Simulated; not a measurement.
An ordered 4-atom cell of ZnCdSe2 on the wurtzite lattice (P3m1), relaxed with r2SCAN, was run under altered settings. All numbers are computed, without spin polarisation but where a row says otherwise.

```
Zn Cd Se
1.0
     4.15434    0.00000    0.00000
    -2.07717    3.59777    0.00000
     0.00000    0.00000    6.88218
Zn Cd Se
1 1 2
Cartesian
  0.0000 2.3985 -0.0078
  2.0772 1.1993 3.4814
  0.0000 2.3985 2.4426
  2.0772 1.1993 6.1275
```

The base run's other keys:
```yaml
kpoints:
  mp_grid: { grid: [6, 6, 4] }
hamiltonian:
  xc: pbe
scf:
  occupations: { method: fixed }
  n_extra_bands: 5
```

It takes 7 iterations with 1985 plane waves at 420 eV and 24 k points, and leaves a mean stress of +1.75 GPa. The gap over this mesh is 0.714 eV.

Outcomes, with energy and stress as changes against the base:
```
                                    setting            outcome  ΔF (meV/atom)  Δ mean stress (GPa)  gap on the mesh (eV)  iterations
            scf.occupations: gaussian 0.001          converged            0.0                 0.00                 0.714           7
   magnetization.initial_magnetization: 6.0            refused              –                    –                     –           –
                     basis.ecutrho_ratio: 2  converged, warned           -5.4                +0.24                 0.715           7
           scf.occupations: fermi_dirac 0.2          converged           -0.7                +0.03                 0.719           8
                            scf.max_iter: 5      not converged              –                    –                     –           5
               hamiltonian.dispersion: d3bj          converged           -316                -2.21                 0.714           7
                         basis.ecutwfc: 120  converged, warned         +96856               -25.97                  none          11
            kpoints.mp_grid.grid: [0, 4, 4]            refused              –                    –                     –           –
                       scf.mixing.beta: 5.0            refused              –                    –                     –           –
    scf.occupations: methfessel_paxton 0.05          converged            0.0                 0.00                 0.714           7
                            scf.n_bands: 12            refused              –                    –                     –           –
                        hamiltonian.xc: lda          converged              –                -5.00                 0.452           8
hamiltonian.xc: r2scan (cutoff then 500 eV)          converged              –                -1.76                 1.236           8
```
A dash marks a value that wasn't obtained or can't be compared. Stress is positive in compression.

- magnetization.initial_magnetization: 6.0. The program doesn't start. Error: inconsistent input (scf.occupations.method, magnetization): a σ = 0 step fill (method: fixed, or a smearing width below the step floor) with no hard lock on the total moment puts the same N_el/2 bands in each spin channel, which gives a total moment of zero, but the starting moments sum to +6.0000 μB […]
- basis.ecutrho_ratio: 2. The free energy moves by -5.4 meV an atom, the mean stress by +0.24 GPa and the gap on the mesh by 0.000 eV (to 0.715). A density grid this coarse aliases the density, so the change is an error. Warned: cutoff below recommended.
- scf.max_iter: 5. The run did not converge. It stopped after 5 iterations; the base needs 7. Nothing that it printed is a property of the solid. Error: did not converge after 5 iterations: dr2 = 6.16e-6 (threshold 1.00e-7), under the density mixer `msr1`, which `scf.mixing.algorithm: auto` chose by the deck's other keys (type `scf.mixing.algorithm: msr1` to keep it) […]
- hamiltonian.dispersion: d3bj. The free energy moves by -316 meV an atom, the mean stress by -2.21 GPa and the gap on the mesh by 0.000 eV (to 0.714). A pairwise correction adds to energy, forces and stress and leaves the bands alone.
- basis.ecutwfc: 120. 313 plane waves in place of 1985. The free energy moves by +96856 meV an atom, the mean stress by -25.97 GPa and the gap on the mesh by -0.742 eV (no gap is left). The basis is too small: these are errors of the cutoff. Warned: band overlap at count, cutoff below recommended, metallic iterate, unresolved pair at count.
- kpoints.mp_grid.grid: [0, 4, 4]. It is rejected at once. Error: invalid value for `kpoints.mp_grid.grid`: each dimension must be in 1..=255
- scf.mixing.beta: 5.0. It is rejected at once. Error: invalid value for `scf.mixing.beta`: must be finite and in (0, 1]; got 5
- scf.n_bands: 12. The input is refused before any iteration. Error: YAML parse error: line 18 column 3: unknown field `n_bands`, expected one of max_iter, algorithm, n_extra_bands, self_checks, convergence, lower_state_search, omitted_lower_state_checks, lower_solution_reach, mixing, occupations, eigensolver, initial_density, exx
- hamiltonian.xc: lda. The mean stress moves by -5.00 GPa and the gap on the mesh by -0.262 eV (to 0.452). It's another functional on the same cell, so totals aren't comparable.
- hamiltonian.xc: r2scan. The cutoff follows the functional, from 420 to 500 eV. The mean stress moves by -1.76 GPa and the gap on the mesh by +0.522 eV (to 1.236). It's another functional on the same cell, so totals aren't comparable.

Within 1 meV an atom, 0.1 GPa and 0.005 eV of the base stay: scf.occupations: gaussian 0.001; scf.occupations: fermi_dirac 0.2; scf.occupations: methfessel_paxton 0.05.

The runs are scalar-relativistic, without spin-orbit coupling.
